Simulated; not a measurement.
Structure optimisation: chromium, omega (AlB2-type)

Theory: DFT, revPBE, plane waves (420 eV) with PAW, scalar-relativistic. The PAW files were generated under PBE, with cores re-solved for the functional.

k-point mesh 9×9×13, Fermi-Dirac smearing 0.1 eV, no spin polarisation. Cell and atoms relax.

Starting structure:

```yaml
crystal:
  lattice:
    - [4.07706, 0.00000, 0.00000]
    - [-2.03853, 3.53084, 0.00000]
    - [0.00000, 0.00000, 2.49924]
  atoms:
    - { symbol: Cr, position: [0.00000, 0.00000, 0.00000] }
    - { symbol: Cr, position: [0.33333, 0.66667, 0.50000] }
    - { symbol: Cr, position: [0.66667, 0.33333, 0.50000] }
```

Question: The pressure at the start is 2.3 GPa. By how much does the volume change?

Answer: From 11.99 to 12.04 Å³ per atom, 0.4 %. The final cell has a = 4.254 Å, c = 2.304 Å (c/a = 0.542).

Question: How much energy does the relaxation gain?

Answer: 109.6 meV per atom.

Path of the relaxation (the plane waves are chosen anew near the end, which can shift the energy a little):

| step | E − E(final) (meV/atom) | V (Å³/atom) | P (GPa) | max force (eV/Å) |
| --- | --- | --- | --- | --- |
| 0 | 109.56 | 11.993 | 2.29 | 0.000 |
| 1 | 43.37 | 12.044 | 0.16 | 0.000 |
| 2 | 3.28 | 11.810 | 4.30 | 0.000 |
| 3 | 2.71 | 12.222 | -3.53 | 0.000 |
| 4 | 0.34 | 12.032 | -0.10 | 0.000 |
| 5 | 0.33 | 12.027 | 0.00 | 0.000 |
| 6 | 0.01 | 12.027 | 0.16 | 0.000 |
| 7 | 0.00 | 12.036 | 0.00 | 0.000 |
| 8 | 0.00 | 12.036 | 0.00 | 0.000 |

Spin polarisation is off here; a magnetic state may lie lower.

Timing: the revPBE relaxation behind this (3 atoms in its input) took 21 s of wall time on 2 threads of Arm Neoverse V1. The host was shared with other jobs. The program was a development build.
